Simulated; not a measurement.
The cell is K2PtBr6 (vacancy-ordered double perovskite); cell and atoms were relaxed with r2SCAN. It is cubic, Fm-3m (No. 225); a = 10.380 Å in the conventional setting, 31.07 Å³ an atom. K has 12 Br at 3.67 Å; Pt has 6 Br at 2.48 Å; Br has 1 Pt at 2.48 Å and 4 K at 3.67 Å.

```
CELL_PARAMETERS angstrom
0.00000 5.19019 5.19019
5.19019 0.00000 5.19019
5.19019 5.19019 0.00000
ATOMIC_POSITIONS crystal
K 0.25000 0.25000 0.25000
K 0.75000 0.75000 0.75000
Pt 0.00000 0.00000 0.00000
Br 0.23922 0.76078 0.76078
Br 0.23922 0.76078 0.23922
Br 0.76078 0.23922 0.76078
Br 0.76078 0.23922 0.23922
Br 0.76078 0.76078 0.23922
Br 0.23922 0.23922 0.76078
```

3 runs of the program on this cell differ in the functional (and in the settings that go with it). Levels are in eV from each run's valence top; v1 is the last filled band, c1 the first empty one.

Run A, mean stress +1.1 GPa (compression positive):
```tsv
point	v5	v3	v1	c1	c2	c3
Γ	-0.47	0.00	0.00	2.32	2.32	4.45
X	-0.66	-0.23	-0.02	1.10	2.31	6.33
U	-0.67	-0.27	-0.20	1.40	2.13	6.31
```

Run B, mean stress 0.0 GPa (compression positive):
```tsv
point	v5	v3	v1	c1	c2	c3
Γ	-0.47	0.00	0.00	2.55	2.55	4.97
X	-0.67	-0.27	-0.02	1.34	2.54	6.84
U	-0.70	-0.31	-0.20	1.64	2.36	6.83
```

Run C, mean stress -2.5 GPa (compression positive):
```tsv
point	v5	v3	v1	c1	c2	c3
Γ	-0.50	0.00	0.00	2.24	2.24	4.05
X	-0.69	-0.25	-0.03	0.94	2.22	6.10
U	-0.71	-0.29	-0.21	1.26	2.03	6.11
```

Task: Match the runs to LDA, PBE, r2SCAN.

Result: A is PBE, B is r2SCAN, C is LDA. In order of the gap: LDA 0.94, PBE 1.10, r2SCAN 1.34 eV. The stress vanishes for r2SCAN, which relaxed the cell.

Spin-unpolarised throughout; all numbers are computed.

Spin-orbit coupling is left out, which matters wherever the heavy atoms make up the band edges.

Wall times with 9 atoms in the input: LDA single point, 14 s; PBE band structure, 31 s; r2SCAN single point, 40 s; PBE relaxation, 61 s; r2SCAN relaxation, 2.5 min. They ran on 4 threads of Intel Xeon at 2.5 GHz (Skylake/Cascade Lake). Launch command: `dft run input.yaml --threads 4 --pin off --max-ram 7372MiB --backend cpu --events-out ev --progress --plain --runs-dir out`. The times give a sense of scale, and aren't a controlled comparison. The hosts were shared with other jobs. The program was a development build.
